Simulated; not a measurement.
# What a trial cell of Hf3O relaxes into

Computed with an electronic-structure code, DFT PBE, scalar-relativistic, plane waves, PAW. Cutoff 420 eV, Γ-centred k mesh, Gaussian smearing, no spin polarisation in the final step.

Hf3O was placed on the Na3As structure type (P6_3/mmc, No. 194), with O in place of As, Hf in place of Na, at a guessed volume.

```yaml
crystal:
  lattice:
    - [4.66198, 0.00000, 0.00000]
    - [-2.33099, 4.03739, 0.00000]
    - [0.00000, 0.00000, 8.14459]
  atoms:
    - { symbol: Hf, position: [0.00000, 0.00000, 0.25000] }
    - { symbol: Hf, position: [0.00000, 0.00000, 0.75000] }
    - { symbol: Hf, position: [0.33333, 0.66667, 0.58330] }
    - { symbol: Hf, position: [0.66667, 0.33333, 0.08330] }
    - { symbol: Hf, position: [0.33333, 0.66667, 0.91670] }
    - { symbol: Hf, position: [0.66667, 0.33333, 0.41670] }
    - { symbol: O, position: [0.33333, 0.66667, 0.25000] }
    - { symbol: O, position: [0.66667, 0.33333, 0.75000] }
```

Steps on the 6×6×2 mesh (8 atoms). 12 of 13 steps are shown, and the free energy counts from the last. Trial steps that were taken back and renewals of the plane-wave basis can be among the rows.

```csv
step,ΔF (meV/atom),V (Å³/atom),P (GPa),largest force component (eV/Å)
1,482.3,19.16,-3.39,2.522
2,327.9,18.36,-1.96,0.097
3,227.0,17.88,1.21,0.349
4,139.4,17.41,6.36,0.307
5,103.0,17.13,12.85,0.043
6,151.3,18.49,0.40,3.233
8,35.4,18.71,2.38,0.906
9,9.7,19.80,-0.38,0.069
10,8.9,19.61,0.05,0.030
11,0.8,19.61,0.54,0.035
12,0.3,19.79,0.07,0.005
13,0.0,19.79,0.07,0.006
```

A final relaxation ran on a 12×12×6 mesh. The relaxed crystal, P6_3/mmc (No. 194):

```cif
data_structure
_symmetry_space_group_name_H-M 'P6_3/mmc'
_symmetry_Int_Tables_number 194
_cell_length_a 5.1684
_cell_length_b 5.1684
_cell_length_c 6.9051
_cell_angle_alpha 90.000
_cell_angle_beta 90.000
_cell_angle_gamma 120.000
_cell_volume 159.74
loop_
_atom_site_label
_atom_site_type_symbol
_atom_site_symmetry_multiplicity
_atom_site_Wyckoff_symbol
_atom_site_fract_x
_atom_site_fract_y
_atom_site_fract_z
_atom_site_occupancy
Hf1 Hf 2 b 0.00000 0.00000 0.25000 1
Hf2 Hf 4 f 0.33333 0.66667 0.53299 1
O1 O 2 c 0.33333 0.66667 0.25000 1
```

- Volume per atom: 19.97 Å³
- Density: 11.47 g/cm³
- Energy over the elements: -0.36 eV/atom
- Gap on the 12×12×6 mesh: 0 eV (a metal)

Formation energies are uncorrected and refer to the elements' standard structures at the same level (O₂ as a molecule).

The final run used a 12×12×6 mesh on its 8-atom cell and 0.10 eV smearing. The k mesh leaves about 4 meV/atom of noise in metals. Spin–orbit coupling is left out.

A structure relaxed within its symmetry needn't be a true minimum.

Cost: 4 runs of about 14 core-minutes in all, on Intel Xeon Platinum 8375C (Ice Lake) (shared hosts).